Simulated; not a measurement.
# YbIr2Si2 (I4/mmm): equation of state

An exercise on one series of results from a longer session: the logs are not shown, and one member is left open.

Program: an electronic-structure code. Level of theory: DFT PBE+U (U_eff = 6 eV on Yb 4f), scalar-relativistic, plane waves, PAW. These are calculated values, not measurements.

These runs use a low cutoff (300 eV) and a coarse mesh on purpose, to show what cheap settings give: their numbers aren't properties of the material.

## The system as given

It takes space group I4/mmm (No. 139, tetragonal). Conventional cell: a = 4.099 Å, b = 4.099 Å, c = 10.064 Å, α = 90.00°, β = 90.00°, γ = 90.00°. Around Yb (site symmetry 4/mmm) lie 8 Si at 3.16 Å and 8 Ir at 3.25 Å. Si (site symmetry 4mm) has 4 Ir at 2.41 Å and 1 Si at 2.51 Å and 4 Yb at 3.16 Å as nearest neighbours. Ir (site symmetry -4m2) has 4 Si at 2.41 Å as nearest neighbours.

Coordinates:

```
CELL_PARAMETERS angstrom
-2.04959 2.04959 5.03204
2.04959 -2.04959 5.03204
2.04959 2.04959 -5.03204
ATOMIC_POSITIONS crystal
Yb 0.00000 0.00000 0.00000
Si 0.37525 0.37525 0.00000
Si 0.62475 0.62475 0.00000
Ir 0.75000 0.25000 0.50000
Ir 0.25000 0.75000 0.50000
```

This cell comes from an earlier session at PBE+U (U_eff = 6 eV on Yb 4f): 16.911 Å³/atom at 0.00 GPa, on a 6×6×6 mesh.

Volume factors to run: 0.980, 1.020, 0.960, 1.040.

Set-up of the first run:

File input.yaml:

```yaml
crystal:
  lattice:
    - [-2.0358322824, 2.0358322824, 4.9982662815]
    - [2.0358322824, -2.0358322824, 4.9982662815]
    - [2.0358322824, 2.0358322824, -4.9982662815]
  atoms:
    - { symbol: Yb, position: [0.0, 0.0, 0.0], spin: 0.05 }
    - { symbol: Si, position: [0.3752501117, 0.3752501117, 0.0] }
    - { symbol: Si, position: [0.6247498883, 0.6247498883, 0.0] }
    - { symbol: Ir, position: [0.75, 0.25, 0.5], spin: 0.05 }
    - { symbol: Ir, position: [0.25, 0.75, 0.5], spin: 0.05 }
basis:
  ecutwfc: 300
  ecutrho_ratio: 4
kpoints:
  mp_grid: { grid: [6, 6, 6] }
hamiltonian:
  xc: pbe
  hubbard:
    sites:
      - { species: Yb, l: f, u_eff: 6.0, starting_ns: start.occupation_matrices }
    ns_hold: { iters: 6 }
scf:
  occupations: { method: gaussian, width: 0.05 }
  lower_state_search: "off"
output:
  forces: true
  stress: true
  eigenvalues: true
  populations: true
magnetization:
  spin_polarized: true
relax:
  f_tol: 0.01
  max_steps: 40
  cell: { stress_tol: 0.1, fix: [volume] }
```

start.occupation_matrices holds the open shells' occupation matrices from the neighbouring geometry.

Started as:

```bash
$ dft run input.yaml --threads 2 --pin off --max-ram 5120MiB --backend cpu --events-out ev --progress --plain --runs-dir out
```

Steps of the session up to this table: At 0.980 of the relaxed volume; Scaling the volume by 1.020; Scaling the volume by 0.960; Scaling the volume by 1.040.

One table of the session follows, with a row left open; its other results are not shown here.

It belongs to the step «Energy and pressure against volume». 

| volume (Å³/atom) | energy (meV/atom) | pressure (GPa) |
| --- | --- | --- |
| 16.234 | 13.24 | 6.54 |
| 16.573 | 4.02 | 3.09 |
| 16.911 | 0.00 | 0.00 |
| 17.249 | ? | ? |
| 17.587 | 11.61 | -4.99 |

Estimate the missing values for volume (Å³/atom) = 17.249.

Worked estimate for «energy (meV/atom)». A straight line through the neighbours (16.911, 0.00) and (17.587, 11.61) gives 0.00 + (11.61 − 0.00) × (17.249 − 16.911) / (17.587 − 16.911) = 5.80; a parabola fitted to 3 rows on both sides gives 2.53.

**Answer.** energy (meV/atom): 3.40; pressure (GPa): -2.70. In «energy (meV/atom)» the line misses by +2.40 and the parabola by -0.87.

Limits of these values: Warnings in the runs' records: filled band counts differ across k points, cutoff below recommended, seeded moment not kept, stability check not made.

Cost: 5 of the runs behind this (inputs of 5 atoms) took 25 to 42 s of wall time each (median 31 s), on 2 threads of Intel Xeon Platinum 8488C (Sapphire Rapids). The hosts were shared, and the program was a development build.
